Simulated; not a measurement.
NaNbS₂, relaxation

Input:

```yaml
crystal:
  lattice:
    - [1.658898, 2.873291, 0.0]
    - [-1.658898, 2.873291, 0.0]
    - [0.0, 0.0, 14.66664]
  atoms:
    - { symbol: S, position: [0.3333, 0.3334, 0.141] }
    - { symbol: S, position: [0.6666, 0.6667, 0.641] }
    - { symbol: S, position: [0.3333, 0.3334, 0.359] }
    - { symbol: S, position: [0.6667, 0.6667, 0.859] }
    - { symbol: Nb, position: [0.0, 0.0, 0.25] }
    - { symbol: Nb, position: [0.0, 0.0, 0.75] }
    - { symbol: Na, position: [0.0, 0.0, 0.0] }
    - { symbol: Na, position: [0.0, 0.0, 0.5] }
  symmetry: { tolerance: 0.0003 }
kpoints:
  mp_grid: { grid: [9, 9, 2], shift: [0, 0, 0] }
magnetization:
  spin_polarized: false
scf:
  occupations: { method: methfessel_paxton, width: 0.0236 }
  lower_state_search: "off"
hamiltonian:
  pseudopotentials: { kind: paw }
  xc: r2scan
basis:
  ecutwfc: 500
  fft_grid_basis: typed
relax:
  max_steps: 40
  cell: { p_target: 5.0 }
output:
  forces: true
  stress: true
  eigenvalues: true
  bader: true
  populations: true
  elf: true
  write_potential: true
  volumetric_format: npy
  dos:
    e_range: [-12, 8]
    de: 0.05
    projected: { site_lists: { Na: [Na], Nb: [Nb], S: [S] } }
checkpoint:
  read: saved_state
```

Launch command:

```bash
dft run input.yaml --threads 2 --pin off --max-ram 3584MiB --backend cpu --events-out ev --progress --plain --runs-dir out
```

Origin of the cell: a known structure type with other elements, at an estimated volume, so it need not be a known compound.

The saved state is a converged single point of the same cell.

Steps («new basis» is an SCF on plane waves selected anew at the same cell):

```
step  ΔH (meV/atom)  max force component (eV/Å)  P (GPa)  volume (Å³)  SCF iterations   step was
   1            0.0                       0.089     2.45       139.82               6   accepted
   2          -23.9                       0.401     4.61       137.55               6   accepted
   3          -27.3                       0.007     5.41       135.08               6   accepted
   4          -27.3                       0.013     4.87       135.70               4   accepted
   5          -27.3                       0.000     5.00       135.58               4   accepted
   6          -27.2                       0.000     5.00       135.58               6  new basis
```

Step 1, with forces in eV/Å:

```xyz
8
Lattice="1.659 2.873 0.000 -1.659 2.873 0.000 0.000 0.000 14.667" Properties=species:S:1:pos:R:3:forces:R:3 pbc="T T T" step=1
S     0.000    1.916    2.068    0.000    0.000    0.089
S     0.000    3.831    9.401    0.000    0.000    0.089
S     0.000    1.916    5.265    0.000    0.000   -0.089
S     0.000    3.831   12.599    0.000    0.000   -0.089
Nb    0.000    0.000    3.667    0.000    0.000    0.000
Nb    0.000    0.000   11.000    0.000    0.000    0.000
Na    0.000    0.000    0.000    0.000    0.000    0.000
Na    0.000    0.000    7.333    0.000    0.000    0.000
```

Step 2, with forces in eV/Å:

```xyz
8
Lattice="1.688 2.924 0.000 -1.688 2.924 0.000 0.000 0.000 13.935" Properties=species:S:1:pos:R:3:forces:R:3 pbc="T T T" step=2
S     0.000    1.949    1.952    0.000    0.000   -0.401
S     0.000    3.898    8.920    0.000    0.000   -0.401
S     0.000    1.949    5.015    0.000    0.000    0.401
S     0.000    3.898   11.983    0.000    0.000    0.401
Nb    0.000    0.000    3.484    0.000    0.000    0.000
Nb    0.000    0.000   10.452    0.000    0.000    0.000
Na    0.000    0.000    0.000    0.000    0.000    0.000
Na    0.000    0.000    6.968    0.000    0.000    0.000
```

Step 3, with forces in eV/Å:

```xyz
8
Lattice="1.679 2.909 0.000 -1.679 2.909 0.000 0.000 0.000 13.826" Properties=species:S:1:pos:R:3:forces:R:3 pbc="T T T" step=3
S     0.000    1.939    1.904    0.000    0.000   -0.007
S     0.000    3.878    8.817    0.000    0.000   -0.007
S     0.000    1.939    5.009    0.000    0.000    0.007
S     0.000    3.878   11.922    0.000    0.000    0.007
Nb    0.000    0.000    3.457    0.000    0.000    0.000
Nb    0.000    0.000   10.370    0.000    0.000    0.000
Na    0.000    0.000    0.000    0.000    0.000    0.000
Na    0.000    0.000    6.913    0.000    0.000    0.000
```

Step 4, with forces in eV/Å:

```xyz
8
Lattice="1.682 2.913 0.000 -1.682 2.913 0.000 0.000 0.000 13.852" Properties=species:S:1:pos:R:3:forces:R:3 pbc="T T T" step=4
S     0.000    1.942    1.909    0.000    0.000    0.013
S     0.000    3.884    8.835    0.000    0.000    0.013
S     0.000    1.942    5.017    0.000    0.000   -0.013
S     0.000    3.884   11.943    0.000    0.000   -0.013
Nb    0.000    0.000    3.463    0.000    0.000    0.000
Nb    0.000    0.000   10.389    0.000    0.000    0.000
Na    0.000    0.000    0.000    0.000    0.000    0.000
Na    0.000    0.000    6.926    0.000    0.000    0.000
```

Step 6, with forces in eV/Å:

```xyz
8
Lattice="1.681 2.912 0.000 -1.681 2.912 0.000 0.000 0.000 13.849" Properties=species:S:1:pos:R:3:forces:R:3 pbc="T T T" step=6
S     0.000    1.941    1.909    0.000    0.000    0.000
S     0.000    3.882    8.833    0.000    0.000    0.000
S     0.000    1.941    5.015    0.000    0.000    0.000
S     0.000    3.882   11.940    0.000    0.000    0.000
Nb    0.000    0.000    3.462    0.000    0.000    0.000
Nb    0.000    0.000   10.387    0.000    0.000    0.000
Na    0.000    0.000    0.000    0.000    0.000    0.000
Na    0.000    0.000    6.924    0.000    0.000    0.000
```

```
Enthalpy lowered by     : 27.2 meV/atom
Volume change           : -3.03 %
Final pressure          : 5.00 GPa
Relaxation steps listed : 6
```

Caveats: the relaxation held the start's symmetry, so the end may be a saddle point.

It ran for 75 s of wall time on 2 CPU thread(s) of a shared host, from a saved density.
